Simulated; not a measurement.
# BaCu (Fm-3m): a series of runs, part 2 of 2

The steps go on from the part before.

### 4 Density of states, PBEsol+U

File input.yaml:

```yaml
crystal:
  lattice:
    - [0.0, 2.98756592, 2.98756592]
    - [2.98756592, 0.0, 2.98756592]
    - [2.98756592, 2.98756592, 0.0]
  atoms:
    - { symbol: Ba, position: [0.0, 0.0, 0.0] }
    - { symbol: Cu, position: [0.5, 0.5, 0.5] }
hamiltonian:
  xc: pbesol
  pseudopotentials: { kind: paw }
  hubbard: { sites: [{ species: Cu, l: d, u_eff: 8.0 }] }
kpoints:
  mp_grid: { grid: [8, 8, 8] }
scf:
  occupations: { method: fermi_dirac, width: 0.05 }
  n_extra_bands: 6
output:
  forces: true
  stress: true
  eigenvalues: true
  dos: { projected: false, de: 0.05, nscf_kmesh: { grid: [12, 12, 12] } }
```

Command:

```sh
$ dft run input.yaml --threads 2 --pin off --max-ram 5632MiB --backend cpu --events-out ev --progress --plain --runs-dir out
```

Wall time 3.3 s (2 threads of Arm Neoverse V1, shared host); peak memory 0.34 GiB.

Results (log left out):

```yaml
Free_energy: -12450.3918 eV
Pressure: 8.8 GPa
Band_gap_on_the_k_mesh: none (metal or under the smearing width)
Density_of_states_at_the_Fermi_level: 1.03 states/eV per cell
```

Levels at points of the mesh, in eV from the Fermi level:
```
             k point  band 11  band 12  band 13  band 14  band 15  band 16  band 17  band 18
  (0.00, 0.00, 0.00)    -6.89    -6.89    -6.89    -4.81     2.51     2.51     2.51     4.45
 (0.00, 0.00, -0.50)    -6.65    -6.39    -6.39    -1.93    -0.82     0.52     0.52     4.79
(0.00, -0.50, -0.50)    -6.67    -6.56    -6.56    -3.55     0.53     1.74     3.84     3.84
```

States per cell in windows of 1 eV (zero at the Fermi level; states under -8 eV left out):
| from (eV) | total |
| --- | --- |
| -8.0 | 0.02 |
| -7.0 | 9.98 |
| -6.0 | 0.00 |
| -5.0 | 0.05 |
| -4.0 | 0.35 |
| -3.0 | 1.23 |
| -2.0 | 0.42 |
| -1.0 | 0.89 |
| 0.0 | 1.70 |
| 1.0 | 2.62 |
| 2.0 | 0.80 |
| 3.0 | 1.08 |
| 4.0 | 1.62 |
| 5.0 | 2.12 |
| 6.0 | 2.70 |
| 7.0 | 0.43 |

Eigenvalues of the final occupation matrices:
```csv
site,spin,trace,eigenvalues
site 1,1,4.97,0.99 0.99 0.99 0.99 0.99
```

Caveat: U without spin polarisation on a metal has little footing; the PAW data sets come from PBE, with cores solved anew for the run's functional, which leaves a small shift of forces and pressure; the U is typed as a test and isn't derived for this compound; the density of states is complete only up to the lowest level of the last band computed.

### 5 Band structure, LDA

File input.yaml:

```yaml
crystal:
  lattice:
    - [0.0, 2.98756592, 2.98756592]
    - [2.98756592, 0.0, 2.98756592]
    - [2.98756592, 2.98756592, 0.0]
  atoms:
    - { symbol: Ba, position: [0.0, 0.0, 0.0] }
    - { symbol: Cu, position: [0.5, 0.5, 0.5] }
hamiltonian:
  xc: lda
  pseudopotentials: { kind: paw }
kpoints:
  mp_grid: { grid: [8, 8, 8] }
  band_path:
    path:
      - [[0.0, 0.0, 0.0], [0.5, 0.0, 0.5], [0.5, 0.25, 0.75], [0.375, 0.375, 0.75], [0.0, 0.0, 0.0], [0.5, 0.5, 0.5], [0.625, 0.25, 0.625], [0.5, 0.25, 0.75], [0.5, 0.5, 0.5], [0.375, 0.375, 0.75]]
      - [[0.625, 0.25, 0.625], [0.5, 0.0, 0.5]]
    npoints: 14
scf:
  occupations: { method: fermi_dirac, width: 0.05 }
  n_extra_bands: 6
output:
  forces: true
  stress: true
  eigenvalues: true
  fatbands: true
```

Potentials or basis: built-in PAW.

Command:

```sh
$ dft run input.yaml --threads 2 --pin off --max-ram 5632MiB --backend cpu --events-out ev --progress --plain --runs-dir out
```

The log of the run:

```text
Warning: RAYON_NUM_THREADS=2 ignored (pool sized by the plan → 2); use --threads N
scf.n_extra_bands = 6 over 15 filled bands (N_el = 29.0): the run solves 21 bands
Engine: dft, aarch64-unknown-linux-gnu
Pseudopotentials: kind: paw
Pseudopotential: Ba, paw, valence charge 10, recommended cutoff 420 eV (normal), Ba.paw
Pseudopotential: Cu, paw, valence charge 19, recommended cutoff 420 eV (normal), Cu.paw
Functional definition: SPW92
  exchange = slater_x
  correlation = pw_c
Crystal: 2 atoms, lattice volume = 53.331 Å³
Basis set: ecut = 420 eV, 1037 PW (Γ)
Bands: 21, of which v1, the nominal top of the filled ones, is band 15 counted from 1 (14 counted from 0)
Symmetry: 48 space group operations
Space group: Fm-3m (ITA 225), of the structure as read, at distance tolerance 3.8e-5 Å
k-points: 29 of 512
Non-local potential: Ba, projectors of the file, l = 0: 3, l = 1: 2, l = 2: 2, l = 3: 2
Non-local potential: Cu, projectors of the file, l = 0: 3, l = 1: 2, l = 2: 3, l = 3: 1
PAW form: soft (Blöchl's): semilocal exchange-correlation on the pseudo side does not see the compensation charge
PAW frozen core: Ba, regenerated for the run's functional, and the local potential with it (the file was generated under x = pbe(κ = 0.804, μ = 0.2195149727645171), c = pbe(β = 0.06672455060314922))
PAW frozen core: Cu, regenerated for the run's functional, and the local potential with it (the file was generated under x = pbe(κ = 0.804, μ = 0.2195149727645171), c = pbe(β = 0.06672455060314922))
PAW one-centre angular grid: Ba, 194 points (default); XC on 64 Gauss nodes
PAW one-centre angular grid: Cu, 590 points (default); XC on 64 Gauss nodes
Initial density: superposition of atomic densities (neutral atoms: chi_scale 0, normalization atom), corrected by the library's trained network
Initial wavefunctions: pseudopotential atomic-orbital guess
[... 16 lines left out ...]
Entropy (-TS):   -0.008063 eV (-4.031 meV/atom)
Fermi energy:    10.917634 eV
--- Per-component energies (eV) ---
  E_band       = -505.249137
  E_kinetic    = 474.489377
  E_local      = -5930.912809  (includes V_loc(G=0)·N_el)
  E_nonlocal   = 454.900612
  E_hartree    = 2620.313940
  E_xc         = -256.480019
  E_vxc        = -252.111740  (∫ρ·V_xc dr)
  E_paw        = -6651.953966  (= ΣΔE_a)
  E_vpaw       = -492.241957  (= ΣTr[D̂ρ^β])
  E_aug_tail   = 0.000217  (compensation charges beyond the density's cutoff)
  E_ewald      = -3045.813179
  E_core_change = 0.732176  (= ΣΔE_core)
  E_smearing   = -0.008063  (= −TS)
  E_closure    = 0.000000  (closes the sum)
  Σ components = -12334.731714   (vs F -12334.731714, Δ=0.00e0)
--- Forces (eV/Å), atoms counted from 1 ---
  atom   1  Ba    -0.00000000    -0.00000000     0.00000000
  atom   2  Cu     0.00000000     0.00000000     0.00000000
  max |Σ_I F_I| component: 4.23e-29 eV/Å
--- Stress (GPa, compression-positive) ---
        5.995587      -0.000000       0.000000
       -0.000000       5.995587      -0.000000
       -0.000000      -0.000000       5.995587
  P = ⅓ Tr σ = 5.9956 GPa (59.956 kbar)
--- Band table (eV; the first three rows and the last of 29) ---
  k-point 0: bands = ["-101.4415", "-59.2633", "-59.2633", "-59.2633", "-17.0360", "-1.9128", "-1.9128", "-1.9128", "6.0365", "7.1951", "7.1951", "7.2694", "7.2694", "7.2694", "13.4805", "13.4805", "13.4805", "15.3146", "15.3146", "15.3146", "15.4075"]
  k-point 1: bands = ["-101.4415", "-59.2633", "-59.2633", "-59.2633", "-17.0212", "-2.0883", "-1.9364", "-1.9364", "6.4034", "7.2568", "7.2568", "7.2890", "7.3079", "7.3079", "12.7499", "13.3461", "13.3461", "14.3043", "14.3043", "15.1649", "16.4767"]
  k-point 2: bands = ["-101.4415", "-59.2634", "-59.2633", "-59.2633", "-16.9854", "-2.4740", "-1.9924", "-1.9924", "7.2453", "7.3890", "7.3890", "7.4249", "7.4268", "7.4268", "11.5754", "12.4724", "12.4724", "14.5995", "14.5995", "14.9707", "17.6898"]
  k-point 28: bands = ["-101.4415", "-59.2634", "-59.2634", "-59.2634", "-16.9041", "-2.5336", "-2.5336", "-2.3285", "7.3674", "7.3754", "7.3754", "7.4356", "7.6107", "8.3750", "11.7402", "11.7719", "11.7719", "15.9929", "15.9929", "17.1440", "17.7314"]
```

bands.tsv:

```text
# k_distance	band_0	band_1	band_2	band_3	band_4	band_5	band_6	band_7	band_8	band_9	band_10	band_11	band_12	band_13	band_14	band_15	band_16	band_17	band_18	band_19	band_20
# fermi_ev = 10.917634
[... 158 lines left out ...]
6.697033	-112.359171	-70.181041	-70.180992	-70.180991	-27.823289	-13.702325	-13.175408	-13.167233	-3.970404	-3.676873	-3.582774	-3.428253	-3.308297	-3.307922	0.627694	1.762932	3.715804	3.763059	5.978971	6.175342	6.249330
6.723589	-112.359171	-70.181042	-70.180992	-70.180992	-27.823318	-13.704606	-13.170200	-13.168148	-3.975371	-3.690521	-3.585595	-3.427543	-3.307473	-3.307379	0.628888	1.775993	3.769691	3.781925	5.923926	6.210885	6.229901
6.750145	-112.359171	-70.181042	-70.180992	-70.180992	-27.823328	-13.705368	-13.168453	-13.168453	-3.977040	-3.695077	-3.586537	-3.427306	-3.307198	-3.307198	0.629250	1.780387	3.788360	3.788360	5.904837	6.223375	6.223375
```

fatbands.tsv:

```text
# ik	k_distance	band	e_minus_ef	ba0_l0_5S	ba0_l0_6S	ba0_l1_5P	cu1_l0_3S	cu1_l0_4S	cu1_l1_3P	cu1_l2_3D
# fermi_ev = 10.917634
# lock_threshold_ev = 1e-12
# [0, 0, 0] at k_distance = 0.000000
# [0.5, 0, 0.5] at k_distance = 1.051556
# [0.5, 0.25, 0.75] at k_distance = 1.577334
# [0.375, 0.375, 0.75] at k_distance = 1.949115
# [0, 0, 0] at k_distance = 3.064459
# [0.5, 0.5, 0.5] at k_distance = 3.975133
# [0.625, 0.25, 0.625] at k_distance = 4.619077
# [0.5, 0.25, 0.75] at k_distance = 4.990858
# [0.5, 0.5, 0.5] at k_distance = 5.734420
# [0.375, 0.375, 0.75] at k_distance = 6.378364
# [0.625, 0.25, 0.625] at k_distance = 6.378364
# [0.5, 0, 0.5] at k_distance = 6.750145
# jumps = 127
# n_points = 142
0	0.000000	0	-112.359165	0.000058	0.011936	0.000000	0.986399	0.001606	0.000000	0.000000
0	0.000000	1	-70.180960	0.000000	0.000000	0.000056	0.000000	0.000000	0.999943	0.000000
0	0.000000	2	-70.180960	0.000000	0.000000	0.000056	0.000000	0.000000	0.999943	0.000000
0	0.000000	3	-70.180960	0.000000	0.000000	0.000056	0.000000	0.000000	0.999943	0.000000
0	0.000000	4	-27.953597	0.844784	0.068713	0.000000	0.000099	0.086386	0.000000	0.000000
0	0.000000	5	-12.830433	0.000000	0.000000	0.998392	0.000000	0.000000	0.000055	0.000000
[... 2266 lines left out ...]
108	5.521974	4	-27.845840	0.996733	0.001640	0.000049	0.000000	0.000000	0.000011	0.001506
108	5.521974	5	-13.815679	0.000000	0.000000	0.873354	0.000020	0.119396	0.000021	0.006595
108	5.521974	6	-13.079561	0.000002	0.008113	0.97259
```

Run time: 3.7 s. Hardware: 2 threads of Arm Neoverse V1, shared host; peak memory 0.34 GiB.

Results:

```yaml
Free_energy: -12334.7317 eV
Pressure: 6.0 GPa
Band_gap_on_the_k_mesh: none (metal or under the smearing width)
```

Levels at the corners of the path, in eV from the Fermi level:
```tsv
point	band 11	band 12	band 13	band 14	band 15	band 16	band 17	band 18
Γ	-3.72	-3.65	-3.65	-3.65	2.56	2.56	2.56	4.40
X	-3.59	-3.43	-3.31	-3.31	0.63	1.78	3.79	3.79
W	-3.54	-3.48	-3.31	-2.54	0.82	0.85	0.85	5.08
K	-3.42	-3.36	-3.34	-2.90	0.26	1.19	2.11	3.48
Γ	-3.72	-3.65	-3.65	-3.65	2.56	2.56	2.56	4.40
L	-3.39	-3.24	-3.24	-1.90	-0.97	0.51	0.51	4.82
U	-3.42	-3.36	-3.34	-2.90	0.26	1.19	2.11	3.48
W	-3.54	-3.48	-3.31	-2.54	0.82	0.85	0.85	5.08
L	-3.39	-3.24	-3.24	-1.90	-0.97	0.51	0.51	4.82
K	-3.42	-3.36	-3.34	-2.90	0.26	1.19	2.11	3.48
U	-3.42	-3.36	-3.34	-2.90	0.26	1.19	2.11	3.48
X	-3.59	-3.43	-3.31	-3.31	0.63	1.78	3.79	3.79
```

Caveat: spin-orbit coupling is left out, which moves the levels of the heavy elements; the PAW data sets come from PBE, with cores solved anew for the run's functional, which leaves a small shift of forces and pressure.

### 6 Summary

| task | level | U | hubbard projectors | double counting | points for each segment of the path | gap on the mesh (eV) | pressure (GPa) |
| --- | --- | --- | --- | --- | --- | --- | --- |
| density of states | PBEsol+U | Cu d U = 5 eV | ortho-atomic (the default) | fll (the default) | - | none | 8.5 |
| density of states | PBEsol+U | Cu d U = 6 eV | ortho-atomic (the default) | fll (the default) | - | none | 8.6 |
| density of states | PBEsol+U | Cu d U = 8 eV | ortho-atomic (the default) | fll (the default) | - | none | 8.8 |
| band structure | LDA | - | - | - | 14 | none | 6.0 |

Alike in all rows: potentials or basis built-in PAW; no spin polarisation; cell as given; k mesh 8 × 8 × 8; cutoff (eV) 420; smearing fermi-dirac 0.05 eV.

Every run on the cell as given and a fine mesh finds a metal. The pressure there spans 6.0 GPa (LDA) to 8.8 GPa (PBEsol+U); a positive pressure means that this level wants a larger cell, a negative one a smaller.

Caveats: the PAW data sets come from PBE, with cores solved anew for the run's functional, which leaves a small shift of forces and pressure; U without spin polarisation on a metal has little footing (some runs); the U is typed as a test and isn't derived for this compound (some runs); the density of states is complete only up to the lowest level of the last band computed (some runs); spin-orbit coupling is left out, which moves the levels of the heavy elements (some runs).

Total energies depend on the potentials used, so only differences within one code and one set of settings carry meaning.
